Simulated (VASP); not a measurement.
**ZrP: single point with PBE**

Sheet: ZrP, a sheet with vacuum.

```
CELL_PARAMETERS angstrom
3.59425 0.00000 0.00000
0.00000 3.59425 0.00000
0.00000 0.00000 23.80000
ATOMIC_POSITIONS crystal
Zr 0.00000 0.00000 0.29412
P 0.50000 0.50000 0.29412
```

The cell was built by a generator and needn't be a form met in nature.

The cell isn't the ideal one: species swapped into a sheet of the NaI type.

- Program: VASP 6.6.1
- Task: single point
- Functional: PBE
- Potentials or basis: VASP PAW PBE potentials, release 64 (Zr_sv, P)
- Cutoff: 520 eV
- k mesh: 16 × 16 × 1
- Occupations: gaussian, width 0.1 eV
- Spin: no spin polarisation
- Dipole correction: yes
- Further INCAR settings: ALGO = Fast; EDIFF = 1e-06; NBANDS = 16

```
Band gap on the k mesh          : none (metal or under the smearing width)
Work function of the upper face : 3.76 eV
Work function of the lower face : 3.76 eV
```

Levels at points of the mesh, in eV from the Fermi level:
| k point | band 5 | band 6 | band 7 | band 8 | band 9 | band 10 | band 11 | band 12 |
| --- | --- | --- | --- | --- | --- | --- | --- | --- |
| (0.00, 0.00, 0.00) | -11.30 | -2.77 | -2.09 | -0.46 | -0.46 | -0.41 | 0.48 | 1.17 |
| (0.50, 0.00, 0.00) | -9.62 | -5.48 | -3.63 | -3.22 | 0.56 | 1.62 | 2.58 | 2.70 |
| (0.50, 0.50, 0.00) | -10.41 | -2.76 | -2.76 | -1.01 | -0.62 | -0.62 | 1.06 | 3.18 |

It took 5 min on 1 thread of AMD EPYC 9R45 96-Core Processor (Zen 5) (shared host), peak memory 0.47 GiB.
